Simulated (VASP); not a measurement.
## ZnS: single point with PBE+D3(BJ)

The system is ZnS, a slab with vacuum.

```
CELL_PARAMETERS angstrom
3.79248 0.00000 0.00000
-1.89624 3.35142 0.00000
0.00000 0.00000 28.00000
ATOMIC_POSITIONS crystal
Zn 0.33480 0.66960 0.50002
S 0.66520 0.33040 0.49998
```

The cell was built by a generator and needn't be a form met in nature.

The cell isn't the ideal one: strain along x -0.020, atoms relaxed.

```
Program                : VASP 6.6.1
Task                   : single point
Functional             : PBE
Dispersion             : D3(BJ)
Potentials or basis    : VASP PAW PBE potentials, release 64 (Zn, S)
Cutoff                 : 520 eV
k mesh                 : 9 × 9 × 1
Occupations            : gaussian, width 0.02 eV
Spin                   : no spin polarisation
Dipole correction      : yes
Further INCAR settings : ALGO = Fast; EDIFF = 1e-06; NBANDS = 16
```

The band gap on the k mesh is 2.63 eV, direct. The dispersion energy per atom is -0.132 eV.

Levels at points of the mesh, in eV from the valence-band top:
```
           k point  band 5  band 6  band 7  band 8  band 9  band 10  band 11  band 12  band 13  band 14
(0.00, 0.00, 0.00)   -5.80   -5.70   -1.86   -0.17    0.00     2.63     5.37     5.47     5.91     6.20
```

It took 4.3 min on 1 thread of Intel(R) Xeon(R) 6975P-C (Granite Rapids) (shared host), peak memory 0.5 GiB.
